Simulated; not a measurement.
**What a change of settings does to a run on ZrTi**

The structure comes from a relaxation in the same program, started in the L10 type, and has space group P4/mmm. Whether it is a known phase or the ground state wasn't checked.

First run: DFT, LDA, all-electron LAPW, scalar-relativistic.

Command: `dft run input.yaml --threads 1 --pin off --max-ram 2048MiB --backend cpu --events-out ev --progress --plain --runs-dir out` The run took 100 s on 1 thread of Intel(R) Xeon(R) Processor @ 2.50GHz (Skylake/Cascade Lake), on a shared host, peak memory 0.64 GiB.

```yaml
crystal:
  lattice:
    - [3.0582431341, 0.0, 0.0]
    - [0.0, 3.0582431341, 0.0]
    - [0.0, 0.0, 4.1660393762]
  atoms:
    - { symbol: Ti, position: [0.0, 0.0, 0.0] }
    - { symbol: Zr, position: [0.5, 0.5, 0.5] }
kpoints:
  mp_grid: { grid: [13, 13, 10] }
  band_path:
    path:
      - [0.0, 0.0, 0.0]
      - [0.0, 0.5, 0.0]
      - [0.5, 0.5, 0.0]
      - [0.0, 0.0, 0.0]
      - [0.0, 0.0, 0.5]
      - [0.0, 0.5, 0.5]
      - [0.5, 0.5, 0.5]
      - [0.0, 0.0, 0.5]
      - [0.0, 0.5, 0.0]
    npoints: 5
scf:
  occupations: { method: fermi_dirac, width: 0.05 }
hamiltonian:
  xc: lda
  pseudopotentials: { kind: all_electron, lapw: { basis_error: 0.00025 } }
output:
  forces: true
  stress: true
  eigenvalues: true
```

Result: converged; pressure -3.64 GPa; no gap on the k mesh; 11 SCF iterations.

The input is then changed:

```diff
@@ -8,5 +8,5 @@
     - { symbol: Zr, position: [0.5, 0.5, 0.5] }
 kpoints:
-  mp_grid: { grid: [13, 13, 10] }
+  mp_grid: { grid: [13, 13, 10], shift: [0.5, 0.5, 0.5] }
   band_path:
     path:
@@ -23,4 +23,5 @@
 scf:
   occupations: { method: fermi_dirac, width: 0.05 }
+  algorithm: density_mixing
 hamiltonian:
   xc: lda
```

Question: What does the second run give?

Answer: It converged; energy at zero smearing -0.5 meV/atom from the first run; pressure -3.65 GPa; no gap on the k mesh; 10 SCF iterations.
